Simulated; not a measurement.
## Ti2O3 — field gradients at the nuclei

The cell is a COD entry whose atoms were relaxed with PBE, the cell held.

Space group R-3c:H (No. 167); a = 5.1490, c = 13.6420 Å, γ = 120.00°.

| site | Wyckoff | site symmetry | x | y | z |
| --- | --- | --- | --- | --- | --- |
| Ti | 12c | 3. | 0.0000 | 0.0000 | 0.3461 |
| O | 18e | .2 | 0.6462 | 0.6667 | 0.9167 |

One atom of each set is listed; the run and its k-mesh use a cell of 10 atoms with edges of 5.43, 5.43, 5.43 Å.

The numbers come from a DFT calculation (r2SCAN, plane waves and PAW, scalar-relativistic, collinear spin, 500 eV cutoff, Γ-centred 9×9×9 k-points, Fermi–Dirac smearing 0.05 eV). Start moments as typed (μB): 1 on each Ti, none on the rest.

Conventions: |V_zz| ≥ |V_yy| ≥ |V_xx|, η = (V_xx − V_yy)/V_zz, C_Q = eQV_zz/h.

⁴⁹Ti: I = 7/2, Q = 247.0 mb; O-17: I = 5/2, Q = -25.58 mb. Quadrupole moments are those of Pyykkö's year-2017 table.

```
site  atoms          first shell  V_xx, V_yy, V_zz (10²¹ V/m²)     η  C_Q (MHz)
  Ti      4   6 O at 2.02–2.08 Å             1.15, 1.15, -2.30  0.00      -13.7
   O      6  4 Ti at 2.02–2.08 Å             1.36, 1.37, -2.73  0.00       1.69
```

An axis of threefold or higher order runs through Ti, so V_zz lies along it and η is zero.

The largest force is 0.3 eV/Å, so the atoms aren't at the calculated equilibrium and relaxing them would move these values. The program didn't check the stability of this electronic state in full, so a lower one may lie near. With no gap above 0.1 eV, as in a metal, the gradients converge slowly in k; expect changes of a tenth or more on a denser mesh. Semilocal functionals can leave a metal where correlation in the d or f shell opens a gap in the real compound, and that would change the values at and beside Ti. The start moments die out, and the run ends without spin.

The run took 67 s of wall time (4.1 min of CPU time) and 1.4 GiB at its peak, on 4 threads of Intel Xeon Platinum 8259CL CPU @ 2.50GHz (Skylake/Cascade Lake) (x86_64; 16 cores open to the job, memory cap 8.0 GiB, no GPU), a shared host with a load of 0.4 a core.
